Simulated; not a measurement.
## What DFT gives for ThPb3

```
CELL_PARAMETERS angstrom
7.06610 0.00000 0.00000
-3.53305 6.11942 0.00000
0.00000 0.00000 5.15754
ATOMIC_POSITIONS crystal
Pb 0.83300 0.66600 0.25000
Pb 0.16700 0.83300 0.75000
Pb 0.33400 0.16700 0.25000
Pb 0.16700 0.33400 0.75000
Pb 0.83300 0.16700 0.25000
Pb 0.66600 0.83300 0.75000
Th 0.33330 0.66670 0.25000
Th 0.66660 0.33330 0.75000
```

Single point with r2SCAN, no spin polarisation. Cutoff 500 eV, PAW datasets, 4×4×5 Γ-centred k mesh, cold filling (width 0.03 eV).

Question: Is there a gap?

Answer: It is a metal, with about 6.3 states/eV a cell as the mean within 0.25 eV of the Fermi level, mostly Pb p (41 %), Th d (29 %) and Th f (16 %).

Question: How is the charge shared?

Answer: Bader charges in e: Th +1.41, Pb -0.47. In the mean Th gives up most and Pb takes most.

Question: Describe some of the short contacts.

Answer: Pb–Th at 3.29 Å: least valence density 0.21 e/Å³ and ELF 0.27 there. Pb–Pb at 3.29 Å: least valence density 0.17 e/Å³ and ELF 0.27 there. These are pseudo-fields; inside the PAW spheres they differ from the all-electron ones.

Question: What does the stress say?

Answer: The pressure is 5.4 GPa (compression positive), so with the atoms held at these fractions the cell would first expand. The principal stresses 1.6, 1.6, 13.0 GPa differ, so its shape would change too.

Question: Which atom feels the largest force, and which way?

Answer: The largest is on Pb4 (and as large on other atoms): 0.22 eV/Å, components (0.00, -0.22, 0.00). It makes 128° with the line to a nearest neighbour, Th7 at 3.29 Å.

Question: What is the formation energy?

Answer: -0.09 eV an atom against the elements' usual phases (free molecules for gases, crystals otherwise, with no correction for O₂ or N₂), so it is bound against them; other compounds may still compete. Relaxing would lower it.

Origin: a known structure type with other elements, at an estimated volume, so it need not be a known compound.

The run behind this (8 atoms in its input) needed 65 s of wall time on one thread (processor not recorded). The program was a development build.
